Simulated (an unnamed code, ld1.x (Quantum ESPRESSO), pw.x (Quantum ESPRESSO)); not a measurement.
arsenic: does the TM potential hold in the solid?

arsenic, norm-conserving Troullier–Martins (Kleinman–Bylander form), made with ld1.x (Quantum ESPRESSO) 7.5 (PBE, scalar-relativistic). Core [Ar] 3d10, reference 4s2 4p3. Waves: 4s (bound): rc 1.45 bohr; 4p (bound): rc 2.26 bohr. Local part: the p channel. Core correction: a·sin(br)/r model core, default radius (core density twice the valence density).

Crystal test: sc As in pw.x 7.5, no spin, 12³ k-points, Fermi–Dirac smearing 0.01 Ry, cutoffs 60/240 Ry. The reference is all-electron LAPW (unnamed code) with the same functional, mesh and smearing; V0 and B0 come from Birch–Murnaghan fits to the pressures at five volumes. Errors are pseudo minus all-electron; Δ is the rms difference of the E(V) curves that follow from these fits, minima aligned, over ±6 % about the mean V0. Mesh and smearing are coarse, so the numbers serve the comparison and aren't converged zero-temperature values; the lattice is a test structure that the element need not adopt.

All-electron: a0 = 2.735 Å (V0 = 20.45 Å³/atom), B0 = 75.1 GPa.

How far does the potential miss the all-electron equation of state?

mean pressure error (GPa): -4.78. The pressure does not cross zero within the volumes sampled, so no fit is given. This is a poor potential for the solid.

```csv
V (Å³/atom),P all-electron (GPa),P pseudo (GPa)
19.489,3.99,-1.74
20.002,1.74,-3.49
20.515,-0.24,-4.97
21.028,-1.98,-6.27
21.541,-3.51,-7.43
```

At the middle volume, how do free energy and pressure move when the wave cutoff is lowered (ecutrho kept at four times it)?

| cutoff (Ry) | shift of F (meV/atom) | shift of P (GPa) |
| --- | --- | --- |
| 27 | +162.5 | -1.33 |
| 36 | +66.4 | -2.61 |
| 48 | +8.0 | -0.42 |

The 8 pw.x runs together took about 66 s on one core of a shared server CPU.
